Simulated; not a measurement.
An input:

```yaml
crystal:
  lattice:
    - [3.2517147034, 0.0, 0.0]
    - [0.0, 3.2517147034, 0.0]
    - [0.0, 0.0, 3.2517147034]
  atoms:
    - { symbol: Pb, position: [0.0, 0.0, 0.0] }
hamiltonian:
  xc: pbe
  pseudopotentials:
    kind: paw
    paw:
      Pb: "pseudopotentials/Pb.paw"
basis:
  ecutwfc: 420
  fft_grid_basis: typed
kpoints:
  mp_grid: { grid: [16, 16, 16], shift: [0, 0, 0] }
magnetization:
  spin_polarized: false
scf:
  occupations: { method: fermi_dirac, width: 0.1 }
output:
  stress: true
```

Terminal output

```
Engine: dft, x86_64-unknown-linux-gnu
Pseudopotentials: kind: paw
Pseudopotential: Pb, paw, valence charge 14, recommended cutoff 420 eV (normal) 
Functional definition: PBE
  parameter kappa = 0.804
  parameter beta = 0.06672455060314922
  exchange = pbe_x(kappa = kappa, mu = beta*pi^2/3)
  correlation = pbe_c(beta = beta)
Crystal: 1 atoms, lattice volume = 34.382 Å³
Basis set: ecut = 420 eV, 691 PW (Γ)
Bands: 11, of which v1, the nominal top of the filled ones, is band 7 counted from 1 (6 counted from 0)
Symmetry: 48 space group operations
Space group: Pm-3m (ITA 221), of the structure as read, at distance tolerance 3.3e-5 Å
k-points: 165 of 4096
Non-local potential: Pb, projectors of the file, l = 0: 2, l = 1: 2, l = 2: 2, l = 3: 2
PAW form: soft (Blöchl's): semilocal exchange-correlation on the pseudo side does not see the compensation charge
PAW one-centre angular grid: Pb, 590 points (default); XC on 64 Gauss nodes
Initial density: superposition of atomic densities (neutral atoms: chi_scale 0, normalization atom), corrected by the library's trained network
Initial wavefunctions: pseudopotential atomic-orbital guess
Functional: x = pbe(κ = 0.804, μ = 0.2195149727645171), c = pbe(β = 0.06672455060314922)
SCF iter   1: F=—  HF=-11906.234828 eV  |F-HF|=—  |Δ(HF+E_count)|=         —  Δρ=4.85e-4  dr2=3.71e-5  ethr=1.77e-3  ⟨swp⟩=5.5  Hψ=11786  notcnv=0
SCF iter   2: F=—  HF=-11906.234302 eV  |F-HF|=—  |Δ(HF+E_count)|=   5.25e-4  Δρ=2.38e-4  dr2=1.19e-5  ethr=2.65e-7  ⟨swp⟩=3.1  Hψ=5167  notcnv=0
SCF iter   3: F=—  HF=-11906.234332 eV  |F-HF|=—  |Δ(HF+E_count)|=   2.99e-5  Δρ=1.14e-4  dr2=2.81e-6  ethr=8.52e-8  ⟨swp⟩=3.0  Hψ=3008  notcnv=0
SCF iter   4: F=—  HF=-11906.234343 eV  |F-HF|=—  |Δ(HF+E_count)|=   1.07e-5  Δρ=2.92e-5  dr2=1.85e-7  ethr=2.01e-8  ⟨swp⟩=2.8  Hψ=2843  notcnv=0
iter 5 did not close the SCF: its close was put off for the readings that it lacked (scf_convergence_deferred on its scf_iter line)
SCF iter   5: F=-11906.234343 eV  HF=-11906.234343 eV  |F-HF|=2.25e-8  |Δ(HF+E_count)|=   7.12e-8  Δρ=1.08e-5  dr2=2.46e-8  ethr=1.32e-9  ⟨swp⟩=2.6  Hψ=3069  notcnv=0
SCF iter   6: F=-11906.234343 eV  HF=-11906.234343 eV  |F-HF|=3.09e-11  |Δ(HF+E_count)|=   1.11e-8  Δρ=5.73e-7  dr2=8.05e-11  ethr=1.76e-10  ⟨swp⟩=2.6  Hψ=6363  notcnv=0
SCF 1 converged in 6 iterations: F = -11906.234343 eV  dr2 = 8.05e-11
SCF converged after 6 iterations
Free energy (F): -11906.234343 eV
Harris-Foulkes:  -11906.234343 eV  (|F-HF|=3.09e-11)
Internal energy: -11906.211725 eV  (E = F + TS)
E sigma→0 (E₀):  -11906.223034 eV
Entropy (-TS):   -0.022618 eV (-22.618 meV/atom)
Fermi energy:    8.967863 eV
--- Per-component energies (eV) ---
  E_band       = -61.930513
  E_kinetic    = 288.933172
  E_local      = -1141.243101  (includes V_loc(G=0)·N_el)
  E_nonlocal   = 349.683809
  E_hartree    = 454.475168
  E_xc         = -220.046240
  E_vxc        = -131.620733  (∫ρ·V_xc dr)
  E_paw        = -10406.696338  (= ΣΔE_a)
  E_vpaw       = -336.633918  (= ΣTr[D̂ρ^β])
  E_aug_tail   = 0.000044  (compensation charges beyond the density's cutoff)
  E_ewald      = -1231.318240
  E_smearing   = -0.022618  (= −TS)
  E_closure    = -0.000000  (closes the sum)
  Σ components = -11906.234343   (vs F -11906.234343, Δ=0.00e0)
--- Stress (GPa, compression-positive) ---
        0.079441      -0.000000       0.000000
       -0.000000       0.079441      -0.000000
        0.000000       0.000000       0.079441
  P = ⅓ Tr σ = 0.0794 GPa (0.794 kbar)
```

Time and hardware: the PBE equation of state behind this took 6 s of wall time on one thread (processor not recorded). The program was a development build.
